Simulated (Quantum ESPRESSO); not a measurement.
Set up this calculation in Quantum ESPRESSO 7.5, as an ASE script.

| Quantity | Value |
| --- | --- |
| Task | single point |
| Functional | PBE |
| Potentials or basis | SSSP 1.3 efficiency PBE |
| Cutoff | 816 eV |
| Density cutoff | 3265 eV |
| k mesh | 5 × 5 × 5 |
| Occupations | fermi-dirac, width 0.05 eV |
| Spin | no spin polarisation |
| Mixing beta | 0.5 |
| Most SCF iterations | 120 |
| SCF threshold | 1.4e-09 Ry |

The structure of Pd3Au4 lies in POSCAR:

```
Pd3Au4
1.0
    5.1196432100      0.0000000000      0.0000000000
    0.0000000000      5.1196432100      0.0000000000
    0.0000000000      0.0000000000      5.1196432100
Pd Au
3 4
Direct
    0.0000000000      0.0000000000      0.5000000000
    0.5000000000      0.0000000000      0.0000000000
    0.0000000000      0.5000000000      0.0000000000
    0.7237776700      0.2762223300      0.2762223300
    0.2762223300      0.7237776700      0.2762223300
    0.2762223300      0.2762223300      0.7237776700
    0.7237776700      0.7237776700      0.7237776700
```

The cell was built by a generator and needn't be a form met in nature.

The input as run:

run.py

```python
import numpy as np
from ase.calculators.espresso import Espresso, EspressoProfile
from ase.io import read

atoms = read('POSCAR')

input_data = {
    'control': {'calculation': 'scf', 'prefix': 'pwscf', 'outdir': './tmp', 'tprnfor': True, 'tstress': True, 'disk_io': 'nowf'},
    'system': {'ecutwfc': 60.0, 'nbnd': 82, 'occupations': 'smearing', 'smearing': 'fd', 'degauss': 0.00367493},
    'electrons': {'conv_thr': 1.4e-09, 'electron_maxstep': 120, 'mixing_beta': 0.5},
}
pseudopotentials = {'Au': 'Au_ONCV_PBE-1.0.oncvpsp.upf', 'Pd': 'Pd_ONCV_PBE-1.0.oncvpsp.upf'}
profile = EspressoProfile(command='pw.x', pseudo_dir='pseudo')
dft = Espresso(profile=profile, input_data=input_data, pseudopotentials=pseudopotentials, kpts=(5, 5, 5), koffset=(0, 0, 0))
atoms.calc = dft

print(f'energy {atoms.get_potential_energy():.8f} eV')
print('forces (eV/A)')
print(np.round(atoms.get_forces(), 6))
print('stress (eV/A^3, Voigt)')
print(np.round(atoms.get_stress(), 8))
print(f'Fermi level {dft.get_fermi_level():.4f} eV')
```

Potentials or basis: SSSP 1.3 efficiency PBE.

The run is started by

```bash
$ OMP_NUM_THREADS=1 python run.py
```

It gave:

```
Pressure               : 44.7 GPa
Largest force          : 6.189 eV/Å
Band gap on the k mesh : none (metal or under the smearing width)
```

Caveat: the pressure on the cell as given is tens of GPa; forces of over 1 eV/Å show positions far from the minimum, so gaps and moduli don't describe the material at rest.

Wall time 99 s on 1 thread of AMD EPYC 7R13 Processor (Zen 3), with other jobs on the host, peak memory 0.23 GiB.
